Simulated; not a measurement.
An input:

```yaml
crystal:
  lattice:
    - [2.4901454902, 0.0, 0.0]
    - [0.0, 2.4901454902, 0.0]
    - [0.0, 0.0, 3.5264759114]
  atoms:
    - { symbol: Ni, position: [0.0, 0.0, 0.0], spin: -0.805 }
    - { symbol: Ni, position: [0.5, 0.5, 0.5], spin: -0.805 }
hamiltonian:
  xc: r2scan
  pseudopotentials:
    kind: paw
    paw:
      Ni: "pseudopotentials/Ni.paw"
basis:
  ecutwfc: 500
  fft_grid_basis: typed
kpoints:
  mp_grid: { grid: [21, 21, 15], shift: [0, 0, 0] }
magnetization:
  spin_polarized: true
scf:
  occupations: { method: fermi_dirac, width: 0.05 }
output:
  stress: true
```

Output

```
Engine: dft, x86_64-unknown-linux-gnu
Pseudopotentials: kind: paw
Pseudopotential: Ni, paw, valence charge 18, recommended cutoff 500 eV (meta_gga) 
Functional definition: r2SCAN
  parameter k0 = 0.174
  parameter k1 = 0.065
  parameter a1 = 4.9479
  exchange = r2scan_x(k0 = k0, k1 = k1, a1 = a1)
  correlation = r2scan_c
Crystal: 2 atoms, lattice volume = 21.867 Å³
Basis set: ecut = 500 eV, 569 PW (Γ), exchange–correlation on 80×80×108 points (64 copies of the dense FFT grid, shifted against one another)
Bands: 23, of which v1, the nominal top of the filled ones, is band 18 counted from 1 (17 counted from 0)
Symmetry: 32 space group operations
Space group: I4/mmm (ITA 139), of the structure as read, at distance tolerance 2.8e-5 Å
Magnetic group: BNS 139.531 (UNI 1191), of the structure as read, at distance tolerance 2.8e-5 Å
k-points: 528 of 6615
Non-local potential: Ni, projectors of the file, l = 0: 3, l = 1: 2, l = 2: 3, l = 3: 1
PAW form: soft (Blöchl's): semilocal exchange-correlation on the pseudo side does not see the compensation charge
PAW frozen core: Ni, regenerated for the run's functional (the file was generated under x = pbe(κ = 0.804, μ = 0.2195149727645171), c = pbe(β = 0.06672455060314922))
PAW one-centre angular grid: Ni, 590 points (default); XC on 160 Gauss nodes
Initial density: superposition of atomic densities (chi_scale 0.1, normalization cell)
Starting moments: Σ|m| = 1.61 μB on 2 of 2 sites
Initial wavefunctions: pseudopotential atomic-orbital guess
Functional: x = r2scan, c = r2scan; τ floored in thin density (d = 2e-4 eV/Å³)
iter 1 solved again at ethr=1.45e-3 eV; its pass at ethr=3.10e-3 eV (dr2=5.22e-1 eV) is discarded
SCF iter   1: F=—  HF=-11688.864421 eV  |F-HF|=—  |Δ(HF+E_count)|=         —  Δρ=6.26e-2 (↑6.26e-2 ↓1.48e-2)  dr2=4.29e-1  dr2_τ=9.14e-3  dr2_m=2.57e-1  M=-1.694 μB ∫|m|=1.849 μB  β_m=1.00  ethr=1.45e-3  ⟨swp⟩=3.8  Hψ=145311  notcnv=0
Mixer restart at iter 1: flushing history
SCF iter   2: F=—  HF=-11688.686315 eV  |F-HF|=—  |Δ(HF+E_count)|=   1.78e-1  Δρ=1.56e-2 (↑1.56e-2 ↓1.23e-2)  dr2=3.11e-2  dr2_τ=1.09e-3  dr2_m=2.77e-3  M=-1.636 μB ∫|m|=1.883 μB  β_m=1.00  ethr=1.19e-3  ⟨swp⟩=4.5  Hψ=52815  notcnv=0  defer=5  κ⁻¹=1.0e0(r=1)
SCF iter   3: F=—  HF=-11689.253874 eV  |F-HF|=—  |Δ(HF+E_count)|=         —  Δρ=7.51e-2 (↑7.51e-2 ↓2.77e-2)  dr2=3.44e-1  dr2_τ=2.41e-3  dr2_m=4.75e-1  M=-2.150 μB ∫|m|=2.484 μB  β_m=1.00  ethr=8.65e-5  ⟨swp⟩=2.7  Hψ=55916  notcnv=0  defer=132
Mixer restart at iter 3: flushing history
SCF iter   4: F=—  HF=-11691.860900 eV  |F-HF|=—  |Δ(HF+E_count)|=    2.61e0  Δρ=1.69e-1 (↑1.69e-1 ↓7.44e-2)  dr2=7.10e0  dr2_τ=7.78e-3  dr2_m=5.06e-1  M=-1.477 μB ∫|m|=1.877 μB  β_m=0.96  ethr=1.39e-4  ⟨swp⟩=4.2  Hψ=73157  notcnv=0  defer=132
SCF iter   5: F=—  HF=-11690.368874 eV  |F-HF|=—  |Δ(HF+E_count)|=    1.49e0  Δρ=4.23e-2 (↑4.23e-2 ↓1.40e-2)  dr2=2.73e-1  dr2_τ=1.68e-2  dr2_m=5.38e-2  M=-1.725 μB ∫|m|=2.124 μB  β_m=1.00  ethr=1.39e-4  ⟨swp⟩=4.7  Hψ=84526  notcnv=0  defer=199  κ⁻¹=1.0e0(r=1)
SCF iter   6: F=—  HF=-11690.424047 eV  |F-HF|=—  |Δ(HF+E_count)|=   5.52e-2  Δρ=1.39e-2 (↑1.39e-2 ↓6.49e-3)  dr2=5.95e-2  dr2_τ=8.79e-5  dr2_m=3.62e-3  M=-1.628 μB ∫|m|=2.031 μB  β_m=1.00  ethr=1.39e-4  ⟨swp⟩=3.0  Hψ=59351  notcnv=0  defer=166  κ⁻¹=1.1e-3(r=2)
SCF iter   7: F=—  HF=-11690.493177 eV  |F-HF|=—  |Δ(HF+E_count)|=   6.91e-2  Δρ=9.51e-3 (↑9.51e-3 ↓3.22e-3)  dr2=2.08e-2  dr2_τ=3.83e-5  dr2_m=3.00e-3  M=-1.595 μB ∫|m|=1.991 μB  β_m=1.00  ethr=1.39e-4  ⟨swp⟩=2.1  Hψ=34424  notcnv=0  defer=152  κ⁻¹=4.6e-5(r=3)
SCF iter   8: F=—  HF=-11690.546360 eV  |F-HF|=—  |Δ(HF+E_count)|=   5.32e-2  Δρ=4.17e-3 (↑4.17e-3 ↓1.43e-3)  dr2=3.60e-3  dr2_τ=8.64e-6  dr2_m=5.99e-4  M=-1.552 μB ∫|m|=1.930 μB  β_m=1.00  ethr=5.78e-5  ⟨swp⟩=2.4  Hψ=40897  notcnv=0  defer=152  κ⁻¹=2.3e-5(r=4)
SCF iter   9: F=—  HF=-11690.567585 eV  |F-HF|=—  |Δ(HF+E_count)|=   2.12e-2  Δρ=6.34e-4 (↑5.05e-4 ↓6.34e-4)  dr2=8.95e-5  dr2_τ=9.32e-7  dr2_m=6.65e-6  M=-1.521 μB ∫|m|=1.880 μB  β_m=1.00  ethr=1.00e-5  ⟨swp⟩=2.0  Hψ=49135  notcnv=0  defer=152  κ⁻¹=4.1e-7(r=5)
SCF iter  10: F=—  HF=-11690.569582 eV  |F-HF|=—  |Δ(HF+E_count)|=   2.00e-3  Δρ=4.92e-4 (↑2.72e-4 ↓4.92e-4)  dr2=1.68e-5  dr2_τ=1.92e-7  dr2_m=1.98e-5  M=-1.515 μB ∫|m|=1.867 μB  β_m=1.00  ethr=2.49e-7  ⟨swp⟩=2.4  Hψ=45758  notcnv=0  defer=152  κ⁻¹=1.7e-7(r=6)
SCF iter  11: F=—  HF=-11690.569918 eV  |F-HF|=—  |Δ(HF+E_count)|=   3.36e-4  Δρ=1.25e-4 (↑1.02e-4 ↓1.25e-4)  dr2=3.36e-6  dr2_τ=3.17e-8  dr2_m=3.08e-7  M=-1.511 μB ∫|m|=1.861 μB  β_m=1.00  ethr=4.66e-8  ⟨swp⟩=2.3  Hψ=43749  notcnv=0  defer=152  κ⁻¹=7.5e-8(r=7)
SCF iter  12: F=—  HF=-11690.570044 eV  |F-HF|=—  |Δ(HF+E_count)|=   1.26e-4  Δρ=5.26e-5 (↑2.93e-5 ↓5.26e-5)  dr2=7.91e-8  dr2_τ=3.35e-9  dr2_m=2.88e-7  M=-1.509 μB ∫|m|=1.858 μB  β_m=1.00  ethr=9.32e-9  ⟨swp⟩=2.7  Hψ=46682  notcnv=0  defer=152  κ⁻¹=6.4e-9(r=8)
SCF iter  13: F=—  HF=-11690.570049 eV  |F-HF|=—  |Δ(HF+E_count)|=   4.08e-6  Δρ=2.37e-5 (↑1.24e-5 ↓2.37e-5)  dr2=9.94e-8  dr2_τ=9.39e-10  dr2_m=9.19e-9  M=-1.509 μB ∫|m|=1.857 μB  β_m=1.00  ethr=2.20e-10  ⟨swp⟩=2.8  Hψ=48973  notcnv=0  defer=152  κ⁻¹=5.6e-9(r=8)
SCF iter  14: F=—  HF=-11690.570051 eV  |F-HF|=—  |Δ(HF+E_count)|=   2.27e-6  Δρ=1.20e-5 (↑1.20e-5 ↓1.12e-5)  dr2=4.76e-8  dr2_τ=3.53e-10  dr2_m=1.25e-10  M=-1.509 μB ∫|m|=1.858 μB  β_m=1.00  ethr=2.20e-10  ⟨swp⟩=2.1  Hψ=44087  notcnv=0  defer=152  κ⁻¹=7.0e-8(r=8)
SCF iter  15: F=—  HF=-11690.570052 eV  |F-HF|=—  |Δ(HF+E_count)|=   9.07e-7  Δρ=2.61e-6 (↑2.47e-6 ↓2.61e-6)  dr2=2.54e-9  dr2_τ=3.13e-11  dr2_m=4.49e-11  M=-1.509 μB ∫|m|=1.858 μB  β_m=1.00  ethr=1.32e-10  ⟨swp⟩=2.3  Hψ=44717  notcnv=0  defer=152  κ⁻¹=9.5e-9(r=8)
SCF iter  16: F=-11690.570052 eV  HF=-11690.570052 eV  |F-HF|=1.36e-8  |Δ(HF+E_count)|=   5.94e-8  Δρ=9.94e-6 (↑9.94e-6 ↓2.69e-6)  dr2=1.94e-8  dr2_τ=5.31e-11  dr2_m=3.21e-9  M=-1.509 μB ∫|m|=1.858 μB  ethr=7.05e-12  ⟨swp⟩=2.4  Hψ=89234  notcnv=0
SCF 1 converged in 16 iterations: F = -11690.570052 eV  dr2 = 1.94e-8
this state was not tested for a lower state beside it, because the mixer in use, unlike msr1, does not test its closes by its own steps (another_mixer; see scf.mixing.algorithm and scf.lower_state_search)
SCF converged after 16 iterations
Magnetization: -1.5094 μB (17.2453 up, 18.7547 down)
Absolute magnetization: 1.8602 μB (∫|ρ↑−ρ↓|, with the PAW one-centre terms)
Spin contamination: 0.0443 ħ² per cell (⟨S²⟩ above its minimum at these occupations)
Per-site moments (μB) at R_I (Å): [(-0.823915354954155, 1.0271850147075001), (-0.823915354954154, 1.0271850147075001)]
Free energy (F): -11690.570052 eV
Harris-Foulkes:  -11690.570052 eV  (|F-HF|=1.36e-8)
Internal energy: -11690.550139 eV  (E = F + TS)
E sigma→0 (E₀):  -11690.560095 eV
Entropy (-TS):   -0.019913 eV (-9.957 meV/atom)
Fermi energy:    18.015647 eV
--- Per-component energies (eV) ---
  E_band       = -625.061027
  E_kinetic    = 562.869588
  E_local      = -6901.604407  (includes V_loc(G=0)·N_el)
  E_nonlocal   = 1280.635115
  E_hartree    = 2884.870590
  E_xc         = -157.120890
  E_vxc        = -233.247870  (∫ρ·V_xc dr)
  E_paw        = -3288.282854  (= ΣΔE_a)
  E_vpaw       = -1120.729953  (= ΣTr[D̂ρ^β])
  E_aug_tail   = 0.000455  (compensation charges beyond the density's cutoff)
  E_vtau       = 17.290045  (kinetic-family band-sum trace: ∫τ·v_τ [+ j·A + Jᵃ·Aᵃ] dr)
  E_ewald      = -6071.317599
  E_core_change = -0.600137  (= ΣΔE_core)
  E_smearing   = -0.019913  (= −TS)
  E_closure    = -0.000000  (closes the sum)
  Σ components = -11690.570052   (vs F -11690.570052, Δ=0.00e0)
--- Stress (GPa, compression-positive) ---
       -7.649839      -0.000000       0.000000
        0.000000      -7.649839       0.000000
        0.000000       0.000000      -7.808162
  P = ⅓ Tr σ = -7.7026 GPa (-77.026 kbar)
```

The r2SCAN equation of state behind this (2 atoms in its input) needed 3.3 min (wall time) on one thread (processor not recorded). The program was a development build.
